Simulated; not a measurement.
A plane-wave DFT run (scalar-relativistic PAW potentials unless the input names others): input and command.

```yaml
crystal:
  lattice:
    - [3.4604536224, 0.0, 0.0]
    - [0.0, 3.4636464279, 0.0]
    - [0.0, 0.0, 4.4318867795]
  atoms:
    - { symbol: Sr, position: [0.5, 0.5, 0.5] }
    - { symbol: Si, position: [0.0, 0.0, 0.0] }
basis:
  ecutwfc: 420
kpoints:
  mp_grid: { grid: [16, 16, 12], shift: [0.5, 0.5, 0.5] }
hamiltonian:
  xc: lda
scf:
  occupations: { method: gaussian, width: 0.1 }
  algorithm: direct_min
output:
  forces: true
  eigenvalues: true
  stress: true
```

```bash
dft run input.yaml --threads 1 --pin off --max-ram 2560MiB --backend cpu --events-out ev --progress --plain --runs-dir out
```

Abridged log:
```
Pseudopotentials: kind: paw
Pseudopotential: Sr, paw, valence charge 10, recommended cutoff 420 eV (normal)
Pseudopotential: Si, paw, valence charge 4, recommended cutoff 420 eV (normal)
Functional definition: SPW92
Crystal: 2 atoms, lattice volume = 53.120 Å³
Basis set: ecut = 420 eV, 1027 PW (Γ)
Bands: 11, of which v1, the nominal top of the filled ones, is band 7 counted from 1 (6 counted from 0)
Symmetry: 8 space group operations
Space group: Pmmm (ITA 47), of the structure as read, at distance tolerance 3.8e-5 Å
k-points: 384 of 3072
Initial density: superposition of atomic densities (neutral atoms: chi_scale 0, normalization atom), corrected by the library's trained network
Initial wavefunctions: pseudopotential atomic-orbital guess
Functional: x = slater, c = lda
SCF iter   1: F=—  HF=-4053.390408 eV  |F-HF|=—  |Δ(HF+E_count)|=         —  Δρ=4.19e-3  dr2=1.15e-2  ethr=1.77e-3  ⟨swp⟩=11.0  Hψ=23927  notcnv=0
SCF iter   2: F=—  HF=-4053.388229 eV  |F-HF|=—  |Δ(HF+E_count)|=   2.18e-3  Δρ=1.10e-3  dr2=1.75e-3  ethr=8.22e-5  ⟨swp⟩=3.5  Hψ=9723  notcnv=0  defer=19
SCF iter   3: F=—  HF=-4053.387608 eV  |F-HF|=—  |Δ(HF+E_count)|=   6.21e-4  Δρ=1.35e-4  dr2=1.50e-5  ethr=8.39e-8  ⟨swp⟩=4.3  Hψ=18044  notcnv=0
SCF iter   4: F=—  HF=-4053.387602 eV  |F-HF|=—  |Δ(HF+E_count)|=   6.28e-6  Δρ=1.35e-5  dr2=1.62e-7  ethr=8.39e-8  ⟨swp⟩=2.9  Hψ=7590  notcnv=0
SCF iter   5: F=-4053.387602 eV  HF=-4053.387602 eV  |F-HF|=1.15e-9  |Δ(HF+E_count)|=   2.40e-8  Δρ=1.82e-6  dr2=1.59e-9  ethr=1.15e-9  ⟨swp⟩=4.0  Hψ=9417  notcnv=0
SCF 1 converged in 5 iterations: F = -4053.387602 eV  dr2 = 1.59e-9
  Residual-converged pass: ⟨swp⟩=4.0  Hψ=10481  notcnv=0  max |occ|·‖R‖ = 6.7e-6 eV (tolerance 6.7e-6 eV) dr2=2.06e-9  dr2_onsite=4.11e-10  max |Δocc| = 2.2e-8
SCF converged after 5 iterations
Stability not checked: this state was not tested for a lower state beside it, because a direct minimisation reached the state, and no test of it is asked (direct_minimisation; see scf.lower_state_search)
Free energy (F): -4053.387602 eV
Harris-Foulkes:  -4053.387602 eV  (|F-HF|=1.15e-9)
Internal energy: -4053.384411 eV  (E = F + TS)
E sigma→0 (E₀):  -4053.386006 eV
Entropy (-TS):   -0.003191 eV (-1.595 meV/atom)
Fermi energy:    7.440541 eV
--- Forces (eV/Å), atoms counted from 1 ---
  atom   1  Sr     0.00000000     0.00000000     0.00000000
  atom   2  Si     0.00000000     0.00000000     0.00000000
--- Stress (GPa, compression-positive) ---
       -3.201196       0.000000       0.000000
        0.000000      -3.253616       0.000000
        0.000000       0.000000      -3.685351
  P = ⅓ Tr σ = -3.3801 GPa (-33.801 kbar)
```

Apart from outputs, empty bands and the relaxation, which only the reference makes, the input differs from a reference run on usual settings in hamiltonian.xc: "pbe" → "lda"; kpoints.mp_grid.shift: not typed → [0.5, 0.5, 0.5]; scf.algorithm: not typed → "direct_min". The reference, at the same geometry, ended its own course with pressure 0.00 GPa, largest force 0.000 eV/Å, no gap on the mesh. This run converged in 5 SCF iterations with a total energy on another zero, pressure -3.38 GPa, largest force 0.000 eV/Å, no gap on the mesh.

Time: 26 s on 1 thread of Arm Neoverse V2 (shared host), peak memory 0.65 GiB.